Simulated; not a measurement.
## Is this Zn$_{11}$RuO$_{12}$ result the lowest state?

System: Zn$_{11}$RuO$_{12}$, a cell of a measured crystal with one cation replaced (not relaxed); the cell holds 24 atoms. One Zn of COD entry 2300113 is replaced by Ru, with no charge compensation. Forces or pressure are large, so the cell is far from its computed equilibrium.

These are results of a development build ahead of 0.2.0, DFT, PBE+U, PAW, plane waves, scalar-relativistic, not measurements.

```yaml
crystal:
  lattice:
    - [6.46840055, 0.0, 0.0]
    - [-4.85130042, 8.4026988, 0.0]
    - [0.0, 0.0, 5.1772]
  atoms:
    - { symbol: Zn, position: [0.16666667, 0.22222222, 0.0] }
    - { symbol: Zn, position: [0.16666667, 0.55555556, 0.0] }
    - { symbol: Zn, position: [0.16666667, 0.88888889, 0.0] }
    - { symbol: Zn, position: [0.66666667, 0.22222222, 0.0] }
    - { symbol: Zn, position: [0.66666667, 0.55555556, 0.0] }
    - { symbol: Zn, position: [0.66666667, 0.88888889, 0.0] }
    - { symbol: Zn, position: [0.33333333, 0.11111111, 0.5] }
    - { symbol: Ru, position: [0.33333333, 0.44444444, 0.5], spin: 0.2 }
    - { symbol: Zn, position: [0.33333333, 0.77777778, 0.5] }
    - { symbol: Zn, position: [0.83333333, 0.11111111, 0.5] }
    - { symbol: Zn, position: [0.83333333, 0.44444444, 0.5] }
    - { symbol: Zn, position: [0.83333333, 0.77777778, 0.5] }
    - { symbol: O, position: [0.16666667, 0.22222222, 0.3821] }
    - { symbol: O, position: [0.16666667, 0.55555556, 0.3821] }
    - { symbol: O, position: [0.16666667, 0.88888889, 0.3821] }
    - { symbol: O, position: [0.66666667, 0.22222222, 0.3821] }
    - { symbol: O, position: [0.66666667, 0.55555556, 0.3821] }
    - { symbol: O, position: [0.66666667, 0.88888889, 0.3821] }
    - { symbol: O, position: [0.33333333, 0.11111111, 0.8821] }
    - { symbol: O, position: [0.33333333, 0.44444444, 0.8821] }
    - { symbol: O, position: [0.33333333, 0.77777778, 0.8821] }
    - { symbol: O, position: [0.83333333, 0.11111111, 0.8821] }
    - { symbol: O, position: [0.83333333, 0.44444444, 0.8821] }
    - { symbol: O, position: [0.83333333, 0.77777778, 0.8821] }
magnetization:
  spin_polarized: true
hamiltonian:
  xc: pbe
  pseudopotentials: { kind: paw }
  hubbard: { sites: [{ species: Ru, l: d, u_eff: 2.9 }] }
basis:
  ecutwfc: 420
kpoints:
  mp_grid: { grid: [2, 1, 2] }
scf:
  occupations: { method: fermi_dirac, width: 0.05 }
  lower_state_search: "off"
output:
  forces: true
  stress: true
```

Command:
```sh
dft run input.yaml --threads 4 --pin off --max-ram 9216MiB --backend cpu --events-out ev --progress --plain --runs-dir out
```

Wall time and machine: 19 s on 4 threads of Arm Neoverse V2, with other jobs on the host, peak memory 1.1 GiB.

The end of the output:

```
SCF converged after 32 iterations
Magnetization: 1.5000 μB (110.7500 up, 109.2500 down)
Absolute magnetization: 1.6529 μB (∫|ρ↑−ρ↓|, with the PAW one-centre terms)
Spin contamination: 0.0700 ħ² per cell (⟨S²⟩ above its minimum at these occupations)
Per-site moments (μB) at R_I (Å): [(0.0038, 0.8103), (0.0034, 0.8103), (-1.8781e-5, 0.8103), (0.0001, 0.8103), (0.0052, 0.8103), (0.0001, 0.8103), (-0.0004, 0.8103), (0.8021, 0.8103), (-0.0003, 0.8103), (0.0049, 0.8103), (0.0062, 0.8103), (0.0025, 0.8103), (0.0332, 0.8103), (0.0287, 0.8103), (0.0007, 0.8103), (0.0006, 0.8103), (0.0584, 0.8103), (0.0035, 0.8103), (-0.0005, 0.8103), (0.0107, 0.8103), (-0.0003, 0.8103), (0.0006, 0.8103), (0.0010, 0.8103), (0.0007, 0.8103)]
Free energy (F): -49194.547884 eV
Harris-Foulkes:  -49194.547884 eV  (|F-HF|=2.47e-10)
Internal energy: -49194.547131 eV  (E = F + TS)
E sigma→0 (E₀):  -49194.547508 eV
Entropy (-TS):   -0.000754 eV (-0.031 meV/atom)
Fermi energy:    9.908715 eV
--- Forces (eV/Å), atoms counted from 1 ---
  atom   1  Zn    -0.04960287    -0.34662168    -0.09837080
  atom   2  Zn    -0.25759535     0.17647126    -0.11281015
  atom   3  Zn    -0.01922005    -0.00365059    -0.00673363
  atom   4  Zn     0.01545296    -0.08128026     0.02467248
  atom   5  Zn     0.25039234     0.22120446     0.01306179
  atom   6  Zn    -0.00231667     0.03232545     0.03216108
  atom   7  Zn     0.22374652    -0.18697109     0.13174570
  atom   8  Ru    -0.56913759    -0.28330845    -1.11437769
  atom   9  Zn    -0.01074501     0.31388000     0.13299985
  atom  10  Zn    -0.21059856    -0.17121135     0.14581777
  atom  11  Zn     0.02175852    -0.19637767     0.16879254
  atom  12  Zn     0.03898142     0.25659983     0.14048357
  atom  13  O     -0.45056056    -1.16681098    -0.26660442
  atom  14  O     -1.15466522     0.14773844    -0.25631458
  atom  15  O      0.06017158     0.02767688     0.02427969
  atom  16  O     -0.02934458     0.11638584    -0.02172660
  atom  17  O      2.03329569     1.18752303    -0.35757275
  atom  18  O     -0.00378878    -0.07487765    -0.01920807
  atom  19  O     -0.10831784     0.11282799    -0.04097536
  atom  20  O      0.10395969     0.05336637     1.63840096
  atom  21  O      0.02643071    -0.17731147    -0.03822560
  atom  22  O      0.10753869     0.10783200    -0.03608010
  atom  23  O      0.00132461     0.08926762    -0.03952155
  atom  24  O     -0.01715693    -0.15467656    -0.04390676
--- Stress (GPa, compression-positive) ---
       11.800799       0.972830      -0.043114
        0.972829      10.916833      -0.024129
       -0.043111      -0.024130      10.814450
  P = ⅓ Tr σ = 11.1774 GPa (111.774 kbar)
```

The mesh is coarse, so energy differences (and at times their sign) aren't converged.

A static U favours moments and orbital order; the result depends on U and need not be the measured state. With one magnetic atom in the cell its copies can only be parallel; orders in a larger cell may lie lower.

Site moments are taken inside atomic spheres and don't add up to the total.

Eigenvalues of the Hubbard occupation matrices: Ru8 up 0.34 0.66 0.96 0.99 0.99, down 0.24 0.25 0.28 0.99 0.99.

Question: Has the SCF ended in the lowest solution? If not, by how much is it too high?

Answer: As far as the runs go, yes: it is the lowest of 5 states reached by 12 converged runs, and the next lies 4.8 meV/atom higher (spin-polarised, site moments Ru8 2.37 μB, total 4.50 μB per cell, no gap on the k-mesh). That doesn't prove a ground state. States within about 5 meV/atom are too close for this mesh, smearing and search to settle their order. The order of the states may change once the cell relaxes. Orders that need a larger cell or non-collinear spins weren't tried.
